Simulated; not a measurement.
All numbers below come from DFT PBE, scalar-relativistic, plane waves, PAW. Settings: cutoff 420 eV, Γ-centred meshes spaced at most about 0.3 Å⁻¹, and about 0.25 Å⁻¹ or finer for metals (2π included), Gaussian smearing. No spin polarisation.

Each guess is relaxed in cell and atoms at zero pressure, on a coarse mesh first where it starts far from rest and then on a converged one. The steps can't lower the symmetry of the start, but it can rise. Energies are static (0 K, no zero-point motion).

Two unrelaxed guesses for YMgF3:

Guess 1.

```cif
data_structure
_symmetry_space_group_name_H-M 'Pm'
_symmetry_Int_Tables_number 6
_cell_length_a 3.9502
_cell_length_b 3.9221
_cell_length_c 3.9787
_cell_angle_alpha 90.000
_cell_angle_beta 90.101
_cell_angle_gamma 90.000
_cell_volume 61.64
loop_
_atom_site_label
_atom_site_type_symbol
_atom_site_symmetry_multiplicity
_atom_site_Wyckoff_symbol
_atom_site_fract_x
_atom_site_fract_y
_atom_site_fract_z
_atom_site_occupancy
Y1 Y 1 a 0.89830 0.00000 0.90000 1
Mg1 Mg 1 b 0.38030 0.50000 0.41600 1
F1 F 1 a 0.39300 0.00000 0.37330 1
F2 F 1 b 0.89600 0.50000 0.38210 1
F3 F 1 b 0.39700 0.50000 0.87690 1
```

Guess 2.

```cif
data_structure
_symmetry_space_group_name_H-M 'Pm-3m'
_symmetry_Int_Tables_number 221
_cell_length_a 3.9390
_cell_length_b 3.9390
_cell_length_c 3.9390
_cell_angle_alpha 90.000
_cell_angle_beta 90.000
_cell_angle_gamma 90.000
_cell_volume 61.12
loop_
_atom_site_label
_atom_site_type_symbol
_atom_site_symmetry_multiplicity
_atom_site_Wyckoff_symbol
_atom_site_fract_x
_atom_site_fract_y
_atom_site_fract_z
_atom_site_occupancy
Y1 Y 1 b 0.50000 0.50000 0.50000 1
Mg1 Mg 1 a 0.00000 0.00000 0.00000 1
F1 F 3 c 0.50000 0.50000 0.00000 1
```

Question: Which guess leads to the lower structure, and by how much?

Answer: Guess 1 ends lower, by 123 meV/atom. Guess 1: Pm at 12.3 Å³/atom → Pm at 18.4 Å³/atom; Guess 2: Pm-3m at 12.2 Å³/atom → Pm-3m (cubic perovskite type) at 18.4 Å³/atom. Counting F atoms around Mg and Y (those within 1.25 times the shortest such distance or 1.15 times the sum of covalent radii, 1.27 where that leaves under three; the shortest distance is added where it exceeds 1.18 times the sum of covalent radii), the end of guess 1 has Y 6, Mg 2 and the end of guess 2 has Y 6, Mg 12 from 3.2 Å. End of guess 1. Conventional cell: a = 4.206 Å, b = 3.725 Å, c = 6.222 Å, β = 109.6°. Y has 6 F at 2.19–2.31 Å; around Mg lie 2 F at 2.04–2.10 Å; F on its first site is surrounded by 2 Y at 2.19–2.21 Å; 2 more sites not described. End of guess 2. Conventional cell: a = 4.513 Å. Around Y lie 6 F at 2.26 Å; Mg is surrounded by 12 F at 3.19 Å (long against the sum of covalent radii); F has 2 Y at 2.26 Å, 4 Mg at 3.19 Å and 8 F at 3.19 Å.

Cells without such a test can be saddle points. Shaken at random and relaxed again, the end of guess 1 came back.
